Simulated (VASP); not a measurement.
# Rh: convergence, self-consistent run

Rh, I4/mmm (no. 139), 1 atom in the cell. PBE; PAW potentials Rh_pv (PBE set). VASP 6.6.1.

Wanted: stress within 0.2 GPa.

What the run is for: stress.

POSCAR:
```
Rh
1.0
    0.0000000000      1.8978500000      1.9168285000
    1.8978500000      0.0000000000      1.9168285000
    1.8978500000      1.8978500000      0.0000000000
Rh
1
Direct
    0.0000000000      0.0000000000      0.0000000000
```

The series start from Plane-wave cutoff (eV): 320; Smearing width (eV): 0.1; k-point mesh: 16 × 16 × 16; Precision mode (PREC): Accurate; Electronic threshold (eV): 1e-6; Bands in all (NBANDS): 17; Aspherical gradient terms in the spheres (LASPH): yes; Electronic algorithm: ALGO=Normal; Delay and inner steps: defaults; Support grid and gradient cutoff: ADDGRID=False GGA_COMPAT=False. Each series keeps the choices made before it, and each single choice may use up half of a tolerance.

## Plane-wave cutoff (eV)

| Plane-wave cutoff (eV) | Stress, largest deviation (GPa) | SCF iterations | Time (s) |
|---|---|---|---|
| 200 | 134.16 | 11 | 12 |
| 240 | 17.90 | 11 | 15 |
| 280 | 0.53 | 11 | 16 |
| 320 | 1.47 | 11 | 18 |
| 370 | 2.02 | 10 | 32 |
| 430 | 0.44 | 10 | 35 |
| 510 | 0.09 | 10 | 44 |
| 640 (reference) | 0.00 | 10 | 49 |

Chosen: 510, the loosest value from which every tighter one stays within half of the tolerance.

## Smearing width (eV)

| Smearing width (eV) | Stress, largest deviation (GPa) | SCF iterations | Time (s) |
|---|---|---|---|
| 0.4 | 0.22 | 10 | 44 |
| 0.3 | 0.12 | 10 | 44 |
| 0.2 | 0.08 | 10 | 43 |
| 0.15 | 0.07 | 10 | 43 |
| 0.1 | 0.06 | 10 | 44 |
| 0.05 (reference) | 0.00 | 10 | 43 |

Chosen: 0.2.

These runs use the 16 × 16 × 16 mesh, and narrower widths need denser meshes.

## k-point mesh

| k-point mesh | Stress, largest deviation (GPa) | SCF iterations |
|---|---|---|
| 5 × 5 × 5 | 3.25 | 10 |
| 7 × 7 × 7 | 1.17 | 10 |
| 9 × 9 × 9 | 0.36 | 11 |
| 11 × 11 × 11 | 0.23 | 11 |
| 13 × 13 × 13 | 0.11 | 11 |
| 16 × 16 × 16 | 0.13 | 10 |
| 20 × 20 × 20 | 0.06 | 10 |
| 23 × 23 × 23 (reference) | 0.00 | 10 |

Chosen: 20 × 20 × 20.

## Precision mode (PREC)

| Precision mode (PREC) | Stress, largest deviation (GPa) | SCF iterations | Time (s) |
|---|---|---|---|
| SingleN | 0.02 | 10 | 34 |
| Normal | 0.00 | 10 | 34 |
| Accurate (reference) | 0.00 | 10 | 76 |

Chosen: SingleN.

## Electronic threshold (eV)

| Electronic threshold (eV) | Stress, largest deviation (GPa) | SCF iterations |
|---|---|---|
| 0.001 | 0.65 | 9 |
| 0.0001 | 0.06 | 10 |
| 1e-5 | 0.17 | 10 |
| 1e-6 | 0.14 | 10 |
| 1e-7 | 0.00 | 12 |
| 1e-8 (reference) | 0.00 | 13 |

Chosen: 1e-7.

## Bands in all (NBANDS)

| Bands in all (NBANDS) | Stress, largest deviation (GPa) | SCF iterations |
|---|---|---|
| 9 | 0.00 | 11 |
| 10 | 0.00 | 11 |
| 12 | 0.00 | 12 |
| 14 | 0.00 | 12 |
| 17 | 0.00 | 12 |
| 26 (reference) | 0.00 | 12 |

Chosen: 9.

## Aspherical gradient terms in the spheres (LASPH)

| Aspherical gradient terms in the spheres (LASPH) | Stress, largest deviation (GPa) | SCF iterations |
|---|---|---|
| no | 0.00 | 11 |
| yes (reference) | 0.00 | 11 |

Chosen: no.

## Electronic algorithm

| Electronic algorithm | Stress, largest deviation (GPa) | SCF iterations | Time (s) |
|---|---|---|---|
| ALGO=Normal | 0.00 | 11 | 19 |
| ALGO=Fast | 0.02 | 16 | 30 |
| ALGO=VeryFast | 0.02 | 21 | 30 |
| ALGO=All ISEARCH=1 | 0.00 | 18 | 28 |
| ALGO=All ISEARCH=0 | 0.00 | 18 | 28 |
| ALGO=Damped TIME=0.4 | 0.01 | 25 | 34 |
| ALGO=Damped TIME=0.1 | 0.03 | 43 | 53 |

Chosen: ALGO=Normal; no other choice that stays within half of the tolerance saves 30 % of the time.

## Delay and inner steps

| Delay and inner steps | Stress, largest deviation (GPa) | SCF iterations |
|---|---|---|
| defaults | 0.00 | 11 |
| NELMDL=-2 | 0.02 | 9 |
| NELMDL=-8 | 0.00 | 14 |
| NELMDL=-12 | 0.00 | 18 |
| NRMM=2 | 0.00 | 11 |
| NRMM=6 | 0.00 | 11 |
| WEIMIN=0.001 | 0.00 | 11 |

Chosen: NELMDL=-2; it ran faster than the first row here, though the host's load varied.

## Support grid and gradient cutoff

| Support grid and gradient cutoff | Stress, largest deviation (GPa) | SCF iterations |
|---|---|---|
| ADDGRID=False GGA_COMPAT=False | 0.00 | 9 |
| ADDGRID=True GGA_COMPAT=False | 0.06 | 9 |
| ADDGRID=False GGA_COMPAT=True | 0.00 | 9 |

Chosen: ADDGRID=False GGA_COMPAT=False.

## All choices together

| Input | Stress, largest deviation (GPa) | Time (s) |
|---|---|---|
| the program's defaults (naive) | 10.57 | 1.4 |
| chosen settings | 0.03 | 14 |
| reference settings throughout | 0.00 | 232 |

The tolerance is met.

Values of the reference run: Stress: 5.334, 0, 0, 0, 5.334, 0, 0, 0, 2.882 GPa.

## The input

INCAR:
```
GGA = PE ; ISMEAR = 1
SIGMA = 0.2 ; LWAVE = F
LCHARG = F ; ISIF = 2
PREC = SingleN ; LASPH = F
LREAL = F ; ALGO = Normal
EDIFF = 1E-7 ; NELM = 120
GGA_COMPAT = F ; ENCUT = 510
NBANDS = 9 ; NELMDL = -2
ADDGRID = F
```

KPOINTS:
```
Automatic mesh
0
Gamma
  20 20 20
  0 0 0
```

Commands:
```
cat potpaw_PBE.64/Rh_pv/POTCAR > POTCAR
mpirun -np 1 vasp_std > vasp.out
```

The chosen input took VASP 6.6.1 14 s on 1 core (Intel Xeon Platinum 8259CL @ 2.50GHz (Skylake/Cascade Lake)), a shared host.

## An input that fails: too few electronic steps

The electronic loop stops at its limit of 5 steps.

Changes against the starting input:
```
- NELM = 120
+ NELM = 5
```
